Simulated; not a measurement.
All numbers below come from DFT PBE, scalar-relativistic, plane waves, PAW. All cells share a 420 eV cutoff and Γ-centred k meshes spaced at most about 0.3 Å⁻¹ (about 0.25 or finer for metals, 2π included). No spin polarisation in the final relaxations.

All energies are static (0 K, no zero-point motion). All come from trial cells, and lower structures may exist.

Question: Which of these relaxed structures of Ti₂Cl is the lowest in energy?
A. Space group P-3m1 (No. 164), trigonal, a = 3.172 Å, c = 6.003 Å. Ti is surrounded by 3 Ti at 2.69 Å, 3 Cl at 2.72 Å and 6 Ti at 3.17 Å; Cl is surrounded by 6 Ti at 2.72 Å and 6 Cl at 3.17 Å.
B. Space group P4/mmm (No. 123), tetragonal, a = 3.000 Å, c = 5.576 Å. Ti has 1 Ti at 2.51 Å, 4 Cl at 2.62 Å and 5 Ti at 3.00–3.07 Å; Cl has 8 Ti at 2.62 Å and 4 Cl at 3.00 Å.
C. Space group P4_2/mnm (No. 136), tetragonal, a = 5.534 Å, c = 3.356 Å. Ti has 3 Cl at 2.28–2.34 Å and 11 Ti at 3.26–3.36 Å; Cl has 6 Ti at 2.28–2.34 Å.
D. Space group C2/m (No. 12), monoclinic, a = 5.722 Å, b = 3.005 Å, c = 6.244 Å, β = 99.4°. Ti is surrounded by 2 Cl at 2.58 Å, 3 Ti at 2.65–2.76 Å, 2 Ti at 3.00 Å, 4 Ti at 3.23 Å and 1 Cl at 3.26 Å; Cl is surrounded by 4 Ti at 2.58 Å, 2 Cl at 3.00 Å, 4 Cl at 3.23 Å and 2 Ti at 3.26 Å.

Answer: D. It has space group C2/m (No. 12); the next, A, with the anti-cadmium iodide type, space group P-3m1 (No. 164), lies 19 meV/atom higher. Counting Cl atoms around Ti (those within 1.25 times the shortest such distance or 1.15 times the sum of covalent radii, 1.27 where that leaves under three; a plus sign parts nearer from farther groups), the lowest has Ti 2+1 and the next has Ti 3.

In C2/m, P-3m1, P4/mmm an odd number of electrons in the primitive cell allows no gap without spin; a larger cell or a magnetic state could open one. Cells relaxed within their symmetry can be saddle points. Some types were kept out of the candidates beforehand, so the set may lack a known form.

Run times: 4 of the runs behind this (PBE cell relaxation; inputs of 3 to 6 atoms) needed 2.1 to 8.5 min of wall time each, on one thread of Intel Xeon at 2.5 GHz (Skylake/Cascade Lake). Launch command: `dft run input.yaml --threads 1 --pin off --max-ram 2560MiB --backend cpu --events-out ev --progress --plain --runs-dir out`. The hosts were shared, so the times are rough. The program was a development build.
